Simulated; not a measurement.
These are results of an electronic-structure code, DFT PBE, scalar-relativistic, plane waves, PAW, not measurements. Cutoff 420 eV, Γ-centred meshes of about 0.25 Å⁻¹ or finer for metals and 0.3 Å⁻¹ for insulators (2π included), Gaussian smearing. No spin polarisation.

These relaxed cells of Ta₂Nb₃B both derive from the bcc lattice, more or less distorted, and differ in how Ta, Nb and B are arranged on its sites.

Cell 1.

```xyz
6
Lattice="3.2465 0.0000 0.0000 0.0000 3.2465 0.0000 0.0000 0.0000 9.1631" Properties=species:S:1:pos:R:3 pbc="T T T"
Ta    0.0000    0.0000    2.8992
Ta    0.0000    0.0000    6.2639
Nb    1.6233    1.6233    1.2273
Nb    1.6233    1.6233    4.5816
Nb    1.6233    1.6233    7.9359
B     0.0000    0.0000    0.0000
```

Cell 2.

```xyz
6
Lattice="3.2428 0.0000 0.0000 0.0000 3.2428 0.0000 0.0000 0.0000 9.1844" Properties=species:S:1:pos:R:3 pbc="T T T"
Ta    0.0000    0.0000    0.2872
Ta    1.6214    1.6214    4.4555
Nb    0.0000    0.0000    6.1383
Nb    0.0000    0.0000    2.7883
Nb    1.6214    1.6214    7.8179
B     1.6214    1.6214    1.4738
```

Question: Which ordering is lower in energy, and by how much?

Answer: Cell 1 (P4/mmm) is lower; cell 2 (P4mm) lies 14 meV/atom higher. Cell 1, 16.1 Å³/atom, no gap on its mesh: around Ta lie 8 Nb at 2.84–2.85 Å, 1 B at 2.90 Å and 5 Ta at 3.25–3.36 Å; Nb on a site of symmetry 4mm is surrounded by 1 Nb at 2.45 Å, 4 B at 2.60 Å, 4 Ta at 2.84 Å and 5 Nb at 3.25–3.35 Å; Nb on a site of symmetry 4/mmm has 8 Ta at 2.85 Å and 6 Nb at 3.25–3.35 Å; around B lie 8 Nb at 2.60 Å, 2 Ta at 2.90 Å and 4 B at 3.25 Å. Cell 2, 16.1 Å³/atom, no gap on its mesh: Ta on its first site has 1 Nb at 2.50 Å, 4 B at 2.58 Å, 4 Nb at 2.83 Å, 4 Ta at 3.24 Å and 1 Nb at 3.33 Å; Ta on its second site has 8 Nb at 2.84 Å, 1 B at 2.98 Å, 4 Ta at 3.24 Å and 1 Nb at 3.36 Å; around Nb on its first site lie 4 Nb at 2.84 Å, 4 Ta at 2.84 Å, 5 Nb at 3.24–3.35 Å and 1 Ta at 3.33 Å; B has 4 Ta at 2.58 Å, 4 Nb at 2.64 Å, 1 Nb at 2.84 Å, 1 Ta at 2.98 Å and 4 B at 3.24 Å; 2 more sites not described. Another cell of the search lies lower still, by 67 meV/atom.

For metals, differences of a few meV/atom aren't resolved. These runs have no spin–orbit coupling, which can matter for Ta. Trial moments fell under 0.15 μB along the way in P4/mmm and P4mm; another start might hold them. With atoms moved at random, cell 1 and cell 2 came back. Other orderings may lie lower.

Wall-clock times with 6 atoms in the input, where recorded: PBE single point (2 runs), 8.5 to 12 s each; PBE cell relaxation (3 runs), 49 s to 2.4 min each. They ran on one thread of Intel Xeon 6975P-C (Granite Rapids). Launch command: `dft run input.yaml --threads 1 --pin off --max-ram 2560MiB --backend cpu --events-out ev --progress --plain --runs-dir out`. The times give a sense of scale, and aren't a controlled comparison. The hosts were shared, so the times are rough. The program was a development build.
